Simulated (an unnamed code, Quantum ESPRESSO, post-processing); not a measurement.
# Gate doping of honeycomb GaN, 1 layer, part 4 of 8

Wanted: induced charge and band edges of honeycomb GaN, 1 layer beside a charged plate.

Quantum ESPRESSO 7.5; plane-wave DFT, PBE, GBRV ultrasoft pseudopotentials; geometry by the unnamed code with PAW datasets.

So far. Step 3 (Ground state: neutral sheet, no gate): The run needed 31 iterations to bring the estimated error under 1e-07 Ry. Step 6 (Bands along a path: neutral sheet, no gate): Along this path the valence top lies at K and the conduction bottom at Γ.

**7. SCF with pw.x: charge -0.0357 e against a gate**

gate = .true. adds a charged plate at zgate that balances tot_charge; a barrier (block_1 to block_2, block_height) keeps the electrons off it, and dipfield leaves the far side free of field. Negative tot_charge adds electrons. The total energies that the log prints beside a gate are not used here.

The input, g1.in:

```
&control
  prefix = 'g1'
  outdir = './out'
  pseudo_dir = './pseudo'
  calculation = 'scf'
  tprnfor = .true.
  tefield = .true.
  dipfield = .true.
  gate = .true.
/
&system
  ibrav = 0
  nat = 2
  ntyp = 2
  ecutwfc = 40
  ecutrho = 200
  occupations = 'smearing'
  smearing = 'fd'
  degauss = 0.004
  edir = 3
  emaxpos = 0.251636
  eopreg = 0.01
  eamp = 0.0
  zgate = 0.263636
  block = .true.
  block_1 = 0.172727
  block_2 = 0.354545
  block_height = 2.0
  tot_charge = -0.0357
  nbnd = 18
/
&electrons
  conv_thr = 1e-07
  mixing_beta = 0.4
  electron_maxstep = 120
  mixing_mode = 'local-TF'
  startingpot = 'file'
/
ATOMIC_SPECIES
  N   14.0070  n_pbe_v1.2.uspp.F.UPF
  Ga  69.7230  ga_pbe_v1.4.uspp.F.UPF
CELL_PARAMETERS angstrom
  3.21111132371931 -0.00000000000000 0.00000000000000
  -1.60555566185966 2.78090398072080 0.00000000000000
  0.00000000000000 0.00000000000000 22.00000000000000
ATOMIC_POSITIONS crystal
  N   0.666666666667 0.333333333333 0.499999994216
  Ga  0.333333333333 0.666666666667 0.500000005784
K_POINTS automatic
  12 12 1 0 0 0
```

Command:

```bash
$ cp -r out/g0.save out/g1.save
$ OMP_NUM_THREADS=1 mpirun -n 2 pw.x -nk 2 -in g1.in > g1.out
```

What it wrote:

```text
[banner, memory and clock lines left out]
Program PWSCF v.7.5 starts
[citation notice left out]

[...]
Message from routine setup:
[...]
bravais-lattice index     =            0
     lattice parameter (alat)  =       6.0681  a.u.
     unit-cell volume          =    1325.7470 (a.u.)^3
     number of atoms/cell      =            2
     number of atomic types    =            2
     number of electrons       =        24.04
     number of Kohn-Sham states=           18
     kinetic-energy cutoff     =      40.0000  Ry
     charge density cutoff     =     200.0000  Ry
     scf convergence threshold =      1.0E-07
     mixing beta               =       0.4000
     number of iterations used =            8  local-TF  mixing
     Exchange-correlation=  SLA  PW   PBX  PBC
                           (   1   4   3   4   0   0   0)

[...]
PseudoPot. # 1 for N  read from file:
     ./pseudo/n_pbe_v1.2.uspp.F.UPF
     Pseudo is Ultrasoft + core correction, Zval =  5.0
     Generated by new atomic code, or converted to UPF format
     Using radial grid of  729 points,  4 beta functions with:
                l(1) =   0
                l(2) =   0
                l(3) =   1
                l(4) =   1
     Q(r) pseudized with  8 coefficients,  rinner =    0.900   0.900   0.900

     PseudoPot. # 2 for Ga read from file:
     ./pseudo/ga_pbe_v1.4.uspp.F.UPF
     Pseudo is Ultrasoft + core correction, Zval = 19.0
     Generated by new atomic code, or converted to UPF format
     Using radial grid of  871 points,  6 beta functions with:
                l(1) =   0
                l(2) =   0
                l(3) =   1
                l(4) =   1
                l(5) =   2
                l(6) =   2
     Q(r) pseudized with  8 coefficients,  rinner =    1.250   1.250   1.250
                                                       1.250   1.250

     atomic species   valence    mass     pseudopotential
     N                 5.00    14.00700     N ( 1.00)
     Ga               19.00    69.72300     Ga( 1.00)

      6 Sym. Ops. (no inversion) found

                                    s                        frac. trans.

      isym =  1     identity

 cryst.   s( 1) = (     1          0          0      )
                  (     0          1          0      )
                  (     0          0          1      )

 cart.    s( 1) = (  1.0000000 -0.0000000  0.0000000 )
                  (  0.0000000  1.0000000  0.0000000 )
                  (  0.0000000  0.0000000  1.0000000 )

      isym =  2     120 deg rotation - cryst. axis [0,0,1]

 cryst.   s( 2) = (     0          1          0      )
                  (    -1         -1          0      )
                  (     0          0          1      )

 cart.    s( 2) = ( -0.5000000 -0.8660254  0.0000000 )
                  (  0.8660254 -0.5000000  0.0000000 )
                  (  0.0000000  0.0000000  1.0000000 )

      isym =  3     120 deg rotation - cryst. axis [0,0,-1]

 cryst.   s( 3) = (    -1         -1          0      )
                  (     1          0          0      )
                  (     0          0          1      )

 cart.    s( 3) = ( -0.5000000  0.8660254  0.0000000 )
                  ( -0.8660254 -0.5000000  0.0000000 )
                  (  0.0000000  0.0000000  1.0000000 )

      isym =  4     inv. 180 deg rotation - cart. axis [1,0,0]

 cryst.   s( 4) = (    -1          0          0      )
                  (     1          1          0      )
                  (     0          0          1      )

 cart.    s( 4) = ( -1.0000000 -0.0000000  0.0000000 )
                  (  0.0000000  1.0000000  0.0000000 )
                  (  0.0000000  0.0000000  1.0000000 )

      isym =  5     inv. 180 deg rotation - cryst. axis [0,1,0]

 cryst.   s( 5) = (     1          1          0      )
                  (     0         -1          0      )
                  (     0          0          1      )

 cart.    s( 5) = (  0.5000000  0.8660254  0.0000000 )
                  (  0.8660254 -0.5000000  0.0000000 )
                  (  0.0000000  0.0000000  1.0000000 )

      isym =  6     inv. 180 deg rotation - cryst. axis [1,1,0]

 cryst.   s( 6) = (     0         -1          0      )
                  (    -1          0          0      )
                  (     0          0          1      )

 cart.    s( 6) = (  0.5000000 -0.8660254  0.0000000 )
                  ( -0.8660254 -0.5000000  0.0000000 )
                  (  0.0000000  0.0000000  1.0000000 )

[...]
number of k points=    19  Fermi-Dirac smearing, width (Ry)=  0.0040
[...]
Dense  grid:    63457 G-vectors     FFT dimensions: (  27,  27, 192)

     Smooth grid:    45287 G-vectors     FFT dimensions: (  25,  25, 180)

     Adding charged plate to compensate the charge of the system - add_gatefield
     see PRB 89, 245406 (2014), works only for 2D systems perpendicular to z
                                i.e. 3rd lattice vector is (0,0,c)

        prefactor of the potential in [Ha a.u.]:    -0.007034
               position of the gate within cell:     0.26364
         ion-gate + gate-gate contribution to the total energy:    -2.530129
                         gate-gate contribution:     0.001740

        Adding potential to prevent charge spilling into region of the gate
        Potential is linearly increased and decreased within the first/last eopreg of block_size
[...]
Dipole               -0.2292 Ry au,         -0.5826 Debye
[...]
total energy              =    -437.83765123 Ry
     estimated scf accuracy    <       0.00007654 Ry

     iteration #  6     ecut=    40.00 Ry     beta= 0.40
[...]
[...]
------------------
[...]
negative rho (up, down):  1.907E-03 0.000E+00

[...]
Dipole               -0.2371 Ry au,         -0.6027 Debye
[...]
total energy              =    -437.83756268 Ry
     estimated scf accuracy    <       0.00006854 Ry

     iteration #  7     ecut=    40.00 Ry     beta= 0.40
[...]
[...]
------------------
[...]
negative rho (up, down):  1.567E-03 0.000E+00

[...]
Dipole               -0.2461 Ry au,         -0.6254 Debye
[...]
total energy              =    -437.83755934 Ry
     estimated scf accuracy    <       0.00004298 Ry

     iteration #  8     ecut=    40.00 Ry     beta= 0.40
[...]
[...]
------------------
[...]
negative rho (up, down):  1.061E-03 0.000E+00

[...]
Dipole               -0.2710 Ry au,         -0.6888 Debye
[...]
total energy              =    -437.83753349 Ry
     estimated scf accuracy    <       0.00003356 Ry

     iteration #  9     ecut=    40.00 Ry     beta= 0.40
[...]
[...]
------------------
[...]
negative rho (up, down):  5.882E-04 0.000E+00

[...]
Dipole               -0.2754 Ry au,         -0.7000 Debye
[...]
total energy              =    -437.83753385 Ry
     estimated scf accuracy    <       0.00000426 Ry

     iteration # 10     ecut=    40.00 Ry     beta= 0.40
[...]
[...]
------------------
[...]
negative rho (up, down):  5.291E-04 0.000E+00

[...]
Dipole               -0.2753 Ry au,         -0.6997 Debye
[...]
total energy              =    -437.83753356 Ry
     estimated scf accuracy    <       0.00000174 Ry

     iteration # 11     ecut=    40.00 Ry     beta= 0.40
[...]
[...]
------------------
[...]
negative rho (up, down):  4.845E-04 0.000E+00

[...]
Dipole               -0.2754 Ry au,         -0.7000 Debye
[...]
End of self-consistent calculation

          k = 0.0000 0.0000 0.0000 (  5555 PWs)   bands (ev):

   -96.0308 -95.8317 -95.8317 -18.4867 -16.6038 -16.6038 -16.2916 -16.2916
   -15.6250  -5.8828  -3.5560  -3.5560  -1.1152   1.6103   2.1278   2.7233
     3.1739   4.1537

     occupation numbers
     1.0000   1.0000   1.0000   1.0000   1.0000   1.0000   1.0000   1.0000
     1.0000   1.0000   1.0000   1.0000   0.9994   0.0000   0.0000   0.0000
     0.0000   0.0000

          k = 0.0000 0.0962 0.0000 (  5625 PWs)   bands (ev):

   -96.0308 -95.8321 -95.8320 -18.4340 -16.6024 -16.5843 -16.3003 -16.2929
   -15.5921  -5.7727  -4.1824  -3.6978  -0.6509   1.7254   2.2465   2.8184
     3.3319   4.2970

     occupation numbers
     1.0000   1.0000   1.0000   1.0000   1.0000   1.0000   1.0000   1.0000
     1.0000   1.0000   1.0000   1.0000   0.2618   0.0000   0.0000   0.0000
     0.0000   0.0000

[...]
the Fermi energy is    -0.7073 ev

!    total energy              =    -437.83753395 Ry
     estimated scf accuracy    <       0.00000010 Ry
     smearing contrib. (-TS)   =      -0.00019194 Ry
     internal energy E=F+TS    =    -437.83734201 Ry

     The total energy is F=E-TS. E is the sum of the following terms:
     one-electron contribution =   -1705.19524590 Ry
     hartree contribution      =     853.78405760 Ry
     xc contribution           =     -53.96946978 Ry
     ewald contribution        =     470.07272560 Ry
     electric field correction =       0.00071900 Ry
     gate field correction     =      -2.53012852 Ry

     convergence has been achieved in  11 iterations

     negative rho (up, down):  4.845E-04 0.000E+00

     Forces acting on atoms (cartesian axes, Ry/au):

     atom    1 type  1   force =     0.00000000    0.00000000   -0.00446694
     atom    2 type  2   force =     0.00000000    0.00000000    0.00446694
     The non-local contrib.  to forces
     atom    1 type  1   force =     0.00000000    0.00000000   -0.02934758
     atom    2 type  2   force =     0.00000000   -0.00000000    0.00541192
     The ionic contribution  to forces
     atom    1 type  1   force =    -0.00000000    0.00000000   -0.00000860
     atom    2 type  2   force =     0.00000000   -0.00000000    0.00000860
     The local contribution  to forces
     atom    1 type  1   force =    -0.00000000    0.00000000   -0.03849862
     atom    2 type  2   force =     0.00000000   -0.00000000   -0.24038998
     The core correction contribution to forces
     atom    1 type  1   force =     0.00000000   -0.00000000    0.00030191
     atom    2 type  2   force =     0.00000000   -0.00000000   -0.00016554
     The Hubbard contrib.    to forces
     atom    1 type  1   force =     0.00000000    0.00000000    0.00000000
     atom    2 type  2   force =     0.00000000    0.00000000    0.00000000
     The SCF correction term to forces
     atom    1 type  1   force =     0.00000000   -0.00000000    0.00007166
     atom    2 type  2   force =    -0.00000000    0.00000003   -0.00035779

     Gate contribution to forces:
     atom    1 type  1   force =    -0.00000000   -0.00000000    0.03708888
     atom    2 type  2   force =    -0.00000000   -0.00000000    0.14093774

     Total force =     0.006317     Total SCF correction =     0.000365

[...]
```

Numbers from this step:

* Fermi energy: -0.7073 eV

The run needed 11 iterations to bring the estimated error under 1e-07 Ry.

**8. Density by pp.x**

The input, g1.rho.in:

```
&inputpp
  prefix = 'g1'
  outdir = './out'
  filplot = 'g1.rho.dat'
  plot_num = 0
/
```

Command:

```bash
$ OMP_NUM_THREADS=1 mpirun -n 2 pp.x -in g1.rho.in > g1.rho.out
```

Read from the output:

- electrons by integration: 24.04 e

The density integrates to 24.036 electrons, as the 24.04 of the input ask.

**9. Potential by pp.x**

The potential should show the barrier, the kink at the plate, the step of the dipole correction and a flat far side.

The input, g1.pot.in:

```
&inputpp
  prefix = 'g1'
  outdir = './out'
  filplot = 'g1.pot.dat'
  plot_num = 11
/
```

Command:

```bash
$ OMP_NUM_THREADS=1 mpirun -n 2 pp.x -in g1.pot.in > g1.pot.out
```

What it wrote:

```text
[banner, memory and clock lines left out]
Program POST-PROC v.7.5 starts
[citation notice left out]

[...]
./out/g1.save/

[...]
negative rho (up, down):  4.845E-04 0.000E+00

     Adding external electric field

     Computed dipole along edir(3) :
        Dipole               -0.2754 Ry au,         -0.7000 Debye
        Dipole field         -0.0026 Ry au,

        Potential amp.        0.2149 Ry
        Total length         41.1582 bohr

     Calling punch_plot, plot_num =  11

     Adding external electric field

     Computed dipole along edir(3) :
        Dipole               -0.2754 Ry au,         -0.7000 Debye
        Dipole field         -0.0026 Ry au,

        Potential amp.        0.2149 Ry
        Total length         41.1582 bohr

     Writing data to file  g1.pot.dat
     Message from routine chdens:
     namelist plot not found or invalid, exiting
```

Electrostatic potential energy of an electron, with the sawtooth; zero at the Fermi level. Table of potential energy, planar mean by z:

z (Å), potential energy, planar mean (eV) and a bar from the least value:
```
      0.0        2.9 ##############
      0.5        2.9 ##############
      1.0        2.9 ##############
      1.5        2.9 ##############
      2.0        2.9 ##############
      2.5        2.9 ##############
      3.0        2.9 ##############
      3.5        2.9 ##############
      4.0       27.6 #############################
      4.5       30.1 ##############################
      5.0       30.1 ##############################
      5.5       30.1 ##############################
      6.0       27.3 ############################
      6.5       27.6 #############################
      7.0       28.0 #############################
      7.5       28.3 #############################
      8.0        1.5 #############
      8.5        1.8 ##############
      9.0        2.0 ##############
      9.5        1.8 ##############
     10.0       -0.1 #############
     10.5       -9.5 #######
     11.0      -21.7 
     11.5       -9.5 #######
     12.0        0.0 #############
     12.5        2.2 ##############
     13.0        2.7 ##############
     13.5        2.8 ##############
     14.0        2.8 ##############
     14.5        2.9 ##############
     15.0        2.9 ##############
     15.5        2.9 ##############
     16.0        2.9 ##############
     16.5        2.9 ##############
     17.0        2.9 ##############
     17.5        2.9 ##############
     18.0        2.9 ##############
     18.5        2.9 ##############
     19.0        2.9 ##############
     19.5        2.9 ##############
     20.0        2.9 ##############
     20.5        2.9 ##############
     21.0        2.9 ##############
     21.5        2.9 ##############
```

**10. Induced charge**

The planar mean oscillates, so the rows of the table below give means over windows of 0.5 Å about each position, cut where the curve ends. Its maxima inside the range that stand out by 2 % of the span (Å: e/Å³): 9.85: 0.00283, 11.11: 7.0e-4, 12.95: 1.8e-4. Its minima: 10.77: 5.9e-5, 11.69: -5.1e-4.

Table of planar mean by z; means over each step:

z (Å), planar mean (e/Å³) and a bar from the least value:
```
      5.0    0.00000 ###
      5.5    0.00000 ###
      6.0    0.00000 ###
      6.5   -0.00001 ###
      7.0   -0.00002 ###
      7.5   -0.00005 ###
      8.0    0.00006 ####
      8.5    0.00046 ########
      9.0    0.00122 ################
      9.5    0.00230 ###########################
     10.0    0.00261 ##############################
     10.5    0.00085 ############
     11.0    0.00049 ########
     11.5   -0.00017 ##
     12.0   -0.00032 
     12.5    0.00007 ####
     13.0    0.00018 #####
     13.5    0.00014 #####
     14.0    0.00009 ####
     14.5    0.00005 ####
     15.0    0.00002 ###
     15.5    0.00001 ###
     16.0    0.00000 ###
     16.5    0.00000 ###
     17.0    0.00000 ###
     17.5    0.00000 ###
     18.0    0.00000 ###
```

Running integral, electrons below z against z:

z (Å), running integral, electrons below z (e/Å²) and a bar from the least value:
```
      5.5    0.00000 
      6.0    0.00000 
      6.5    0.00000 
      7.0   -0.00001 
      7.5   -0.00003 
      8.0   -0.00004 
      8.5    0.00010 #
      9.0    0.00053 ####
      9.5    0.00147 ###########
     10.0    0.00284 #####################
     10.5    0.00368 ############################
     11.0    0.00384 #############################
     11.5    0.00397 ##############################
     12.0    0.00375 ############################
     12.5    0.00372 ############################
     13.0    0.00380 #############################
     13.5    0.00389 #############################
     14.0    0.00394 ##############################
     14.5    0.00397 ##############################
     15.0    0.00399 ##############################
     15.5    0.00399 ##############################
     16.0    0.00400 ##############################
     16.5    0.00400 ##############################
     17.0    0.00400 ##############################
     17.5    0.00400 ##############################
     18.0    0.00400 ##############################
     18.5    0.00400 ##############################
     19.0    0.00400 ##############################
     19.5    0.00400 ##############################
     20.0    0.00400 ##############################
     20.5    0.00400 ##############################
     21.0    0.00400 ##############################
     21.5    0.00400 ##############################
```

(Part 4 of 8 ends here.)

[Logs are printed without paths, hosts, clocks, repeated set-up lines and the standing remarks that a program may print on its own settings, such as how far it seeks lower states.]

[Hosts, paths, dates, database ids (printed as entryN), source tags and the programs' standing remarks are cut or masked in the printed files.]

[Maps of the electrostatic potential energy from the unnamed code leave out the sawtooth potential of an applied field or a dipole correction, so their vacuum need not be flat; planar profiles and work functions include it.]
